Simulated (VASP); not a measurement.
# Hf: nudged elastic band

Hf, slab, 28 atoms in the cell. PBE, nudged elastic band; PAW potentials Hf_pv (PBE set).

Path: a Hf adatom on Hf(100) takes the place of a surface atom, which moves up to the diagonal hollow site; Moving images: 1.

## Input

INCAR.step1:
```
SYSTEM = Hf
ALGO = Normal
EDIFF = 1E-6
EDIFFG = -0.02
ENCUT = 250
IBRION = 2
ISIF = 2
ISMEAR = 1
KPAR = 2
LASPH = .TRUE.
LCHARG = .FALSE.
LREAL = .FALSE.
LWAVE = .FALSE.
NELM = 100
NSW = 100
POTIM = 0.5
PREC = Normal
SIGMA = 0.1
```

INCAR.step3:
```
SYSTEM = Hf
ALGO = Normal
EDIFF = 1E-6
EDIFFG = -0.05
ENCUT = 250
IBRION = 1
IMAGES = 1
ISMEAR = 1
KPAR = 2
LASPH = .TRUE.
LCHARG = .FALSE.
LREAL = .FALSE.
LWAVE = .FALSE.
NELM = 100
NSW = 200
POTIM = 0.3
PREC = Normal
SIGMA = 0.1
SPRING = -5
```

KPOINTS:
```
k-points
0
Gamma
  2 2 1
```

00/POSCAR:
```
Hf
1.0
    9.4186623254      0.0000000000      0.0000000000
    0.0000000000      9.4186623254      0.0000000000
    0.0000000000      0.0000000000     19.6100000000
Hf
28
Selective dynamics
Direct
    0.0000000000      0.0000000000      0.3059663437  F F F
    0.3333333333      0.0000000000      0.3059663437  F F F
    0.6666666667      0.0000000000      0.3059663437  F F F
    0.0000000000      0.3333333333      0.3059663437  F F F
    0.3333333333      0.3333333333      0.3059663437  F F F
    0.6666666667      0.3333333333      0.3059663437  F F F
    0.0000000000      0.6666666667      0.3059663437  F F F
    0.3333333333      0.6666666667      0.3059663437  F F F
    0.6666666667      0.6666666667      0.3059663437  F F F
    0.1666666667      0.1666666667      0.4146313958  T T T
    0.5002505685      0.1666666667      0.4122219392  T T T
    0.8330827648      0.1666666667      0.4122219392  T T T
    0.1666666667      0.5002505685      0.4122219392  T T T
    0.5013796923      0.5013796923      0.4132815091  T T T
    0.8319536410      0.5013796923      0.4132815091  T T T
    0.1666666667      0.8330827648      0.4122219392  T T T
    0.5013796923      0.8319536410      0.4132815091  T T T
    0.8319536410      0.8319536410      0.4132815091  T T T
    0.0011786373      0.0011786373      0.5234289417  T T T
    0.3321546960      0.0011786373      0.5234289417  T T T
    0.6666666667      0.9996513605      0.5211557594  T T T
    0.0011786373      0.3321546960      0.5234289417  T T T
    0.3321546960      0.3321546960      0.5234289417  T T T
    0.6666666667      0.3336819728      0.5211557594  T T T
    0.9996513605      0.6666666667      0.5211557594  T T T
    0.3336819728      0.6666666667      0.5211557594  T T T
    0.6666666667      0.6666666667      0.5214099619  T T T
    0.1666666667      0.1666666667      0.6244511579  T T T
```

01/POSCAR:
```
Hf
1.0
    9.4186623254      0.0000000000      0.0000000000
    0.0000000000      9.4186623254      0.0000000000
    0.0000000000      0.0000000000     19.6100000000
Hf
28
Selective dynamics
Direct
    0.0000000000      0.0000000000      0.3059663437  F F F
    0.3333333333      0.0000000000      0.3059663437  F F F
    0.6666666667      0.0000000000      0.3059663437  F F F
    0.0000000000      0.3333333333      0.3059663437  F F F
    0.3333333333      0.3333333333      0.3059663437  F F F
    0.6666666667      0.3333333333      0.3059663437  F F F
    0.0000000000      0.6666666667      0.3059663437  F F F
    0.3333333333      0.6666666667      0.3059663437  F F F
    0.6666666667      0.6666666667      0.3059663437  F F F
    0.1656299983      0.1656299983      0.4131069550  T T T
    0.5002365071      0.1664303027      0.4120629017  T T T
    0.8337701634      0.1655515264      0.4123290130  T T T
    0.1664303027      0.5002365071      0.4120629017  T T T
    0.5010363870      0.5010363870      0.4131065170  T T T
    0.8328958456      0.5011129153      0.4123291962  T T T
    0.1655515264      0.8337701634      0.4123290130  T T T
    0.5011129153      0.8328958456      0.4123291962  T T T
    0.8333077747      0.8333077747      0.4130874033  T T T
   -0.0009665185     -0.0009665185      0.5219667258  T T T
    0.3351341534     -0.0062614967      0.5205555150  T T T
    0.6673565551      0.9993100232      0.5210610880  T T T
   -0.0062614967      0.3351341534      0.5205555150  T T T
    0.4284661522      0.4284661522      0.5804631848  T T T
    0.6729282744      0.3315320159      0.5205549485  T T T
    0.9993100232      0.6673565551      0.5210610880  T T T
    0.3315320159      0.6729282744      0.5205549485  T T T
    0.6676319916      0.6676319916      0.5219677448  T T T
    0.2382001925      0.2382001925      0.5804621974  T T T
```

02/POSCAR:
```
Hf
1.0
    9.4186623254      0.0000000000      0.0000000000
    0.0000000000      9.4186623254      0.0000000000
    0.0000000000      0.0000000000     19.6100000000
Hf
28
Selective dynamics
Direct
    0.0000000000      0.0000000000      0.3059663437  F F F
    0.3333333333      0.0000000000      0.3059663437  F F F
    0.6666666667      0.0000000000      0.3059663437  F F F
    0.0000000000      0.3333333333      0.3059663437  F F F
    0.3333333333      0.3333333333      0.3059663437  F F F
    0.6666666667      0.3333333333      0.3059663437  F F F
    0.0000000000      0.6666666667      0.3059663437  F F F
    0.3333333333      0.6666666667      0.3059663437  F F F
    0.6666666667      0.6666666667      0.3059663437  F F F
    0.1652877649      0.1652877649      0.4132805801  T T T
    0.5000000000      0.1664164744      0.4122213604  T T T
    0.8347122351      0.1652877649      0.4132805801  T T T
    0.1664164744      0.5000000000      0.4122213604  T T T
    0.5000000000      0.5000000000      0.4146295304  T T T
    0.8335835256      0.5000000000      0.4122213604  T T T
    0.1652877649      0.8347122351      0.4132805801  T T T
    0.5000000000      0.8335835256      0.4122213604  T T T
    0.8347122351      0.8347122351      0.4132805801  T T T
    0.0000000000      0.0000000000      0.5214078670  T T T
    0.3329846628      0.0000000000      0.5211548517  T T T
    0.6670153372      1.0000000000      0.5211548517  T T T
    0.0000000000      0.3329846628      0.5211548517  T T T
    0.5000000000      0.5000000000      0.6244506420  T T T
    0.6654885843      0.3345114157      0.5234269531  T T T
    1.0000000000      0.6670153372      0.5211548517  T T T
    0.3345114157      0.6654885843      0.5234269531  T T T
    0.6654885843      0.6654885843      0.5234269531  T T T
    0.3345114157      0.3345114157      0.5234269531  T T T
```

POSCAR.step1:
```
Hf
1.0
    9.4186623254      0.0000000000      0.0000000000
    0.0000000000      9.4186623254      0.0000000000
    0.0000000000      0.0000000000     19.6100000000
Hf
28
Selective dynamics
Direct
    0.0000000000      0.0000000000      0.3059663437  F F F
    0.3333333333      0.0000000000      0.3059663437  F F F
    0.6666666667      0.0000000000      0.3059663437  F F F
    0.0000000000      0.3333333333      0.3059663437  F F F
    0.3333333333      0.3333333333      0.3059663437  F F F
    0.6666666667      0.3333333333      0.3059663437  F F F
    0.0000000000      0.6666666667      0.3059663437  F F F
    0.3333333333      0.6666666667      0.3059663437  F F F
    0.6666666667      0.6666666667      0.3059663437  F F F
    0.1666666667      0.1666666667      0.4191738909  T T T
    0.5000000000      0.1666666667      0.4191738909  T T T
    0.8333333333      0.1666666667      0.4191738909  T T T
    0.1666666667      0.5000000000      0.4191738909  T T T
    0.5000000000      0.5000000000      0.4191738909  T T T
    0.8333333333      0.5000000000      0.4191738909  T T T
    0.1666666667      0.8333333333      0.4191738909  T T T
    0.5000000000      0.8333333333      0.4191738909  T T T
    0.8333333333      0.8333333333      0.4191738909  T T T
    0.0000000000      0.0000000000      0.5323814380  T T T
    0.3333333333      0.0000000000      0.5323814380  T T T
    0.6666666667      0.0000000000      0.5323814380  T T T
    0.0000000000      0.3333333333      0.5323814380  T T T
    0.3333333333      0.3333333333      0.5323814380  T T T
    0.6666666667      0.3333333333      0.5323814380  T T T
    0.0000000000      0.6666666667      0.5323814380  T T T
    0.3333333333      0.6666666667      0.5323814380  T T T
    0.6666666667      0.6666666667      0.5323814380  T T T
    0.1666666667      0.1666666667      0.6657149491  T T T
```

POSCAR.step2:
```
Hf
1.0
    9.4186623254      0.0000000000      0.0000000000
    0.0000000000      9.4186623254      0.0000000000
    0.0000000000      0.0000000000     19.6100000000
Hf
28
Selective dynamics
Direct
    0.0000000000      0.0000000000      0.3059663437  F F F
    0.3333333333      0.0000000000      0.3059663437  F F F
    0.6666666667      0.0000000000      0.3059663437  F F F
    0.0000000000      0.3333333333      0.3059663437  F F F
    0.3333333333      0.3333333333      0.3059663437  F F F
    0.6666666667      0.3333333333      0.3059663437  F F F
    0.0000000000      0.6666666667      0.3059663437  F F F
    0.3333333333      0.6666666667      0.3059663437  F F F
    0.6666666667      0.6666666667      0.3059663437  F F F
    0.1666666667      0.1666666667      0.4191738909  T T T
    0.5000000000      0.1666666667      0.4191738909  T T T
    0.8333333333      0.1666666667      0.4191738909  T T T
    0.1666666667      0.5000000000      0.4191738909  T T T
    0.5000000000      0.5000000000      0.4191738909  T T T
    0.8333333333      0.5000000000      0.4191738909  T T T
    0.1666666667      0.8333333333      0.4191738909  T T T
    0.5000000000      0.8333333333      0.4191738909  T T T
    0.8333333333      0.8333333333      0.4191738909  T T T
    0.0000000000      0.0000000000      0.5323814380  T T T
    0.3333333333      0.0000000000      0.5323814380  T T T
    0.6666666667      0.0000000000      0.5323814380  T T T
    0.0000000000      0.3333333333      0.5323814380  T T T
    0.5000000000      0.5000000000      0.6657149491  T T T
    0.6666666667      0.3333333333      0.5323814380  T T T
    0.0000000000      0.6666666667      0.5323814380  T T T
    0.3333333333      0.6666666667      0.5323814380  T T T
    0.6666666667      0.6666666667      0.5323814380  T T T
    0.3333333333      0.3333333333      0.5323814380  T T T
```

Commands (each step's output is kept before the next begins):
```
cat potpaw_PBE.64/Hf_pv/POTCAR > POTCAR
cp INCAR.step1 INCAR
cp POSCAR.step1 POSCAR
mpirun -np 8 vasp_std > vasp.out
cp POSCAR.step2 POSCAR
mpirun -np 8 vasp_std > vasp.out
# 00 and 02 hold the relaxed ends; the images between are interpolated (pair-distance (IDPP))
cp INCAR.step3 INCAR
mpirun -np 8 vasp_std > vasp.out
```

## Result

- Barrier (eV): 1.647
- Barrier of the reverse step (eV): 1.647
- Energy of the second end over the first (eV): 0.000
- Top of the path (share of its length): 0.50
- Length of the path (Å): 4.43
- Steps of the band: 11
- Ionic steps, all stages: 47
- Electronic steps, all stages: 854

Energy along the relaxed band:

| Image | Distance along the path (Å) | Energy above the first end (eV) | Slope along the path (eV/Å) | Largest force across the path (eV/Å) |
|---|---|---|---|---|
| 0 | 0.000 | 0.000 | relaxed end |  |
| 1 | 2.214 | 1.647 | -0.000 | 0.041 |
| 2 | 4.429 | 0.000 | relaxed end |  |

The slab is face-centred cubic Hf(100), which isn't the element's stable structure, in-plane cell 9.42 × 9.42 Å, with 2 × 2 k points.

The two ends have the same energy within 0.01 eV.

Limits: the slab is thin and the surface cell small, so the value carries both errors; a single image in the middle can't show two humps with a dip between them, and says nothing of the springs.

VASP 6.6.1 took 4277 s on 8 cores (Intel Xeon Platinum 8488C (Sapphire Rapids)), a shared host.
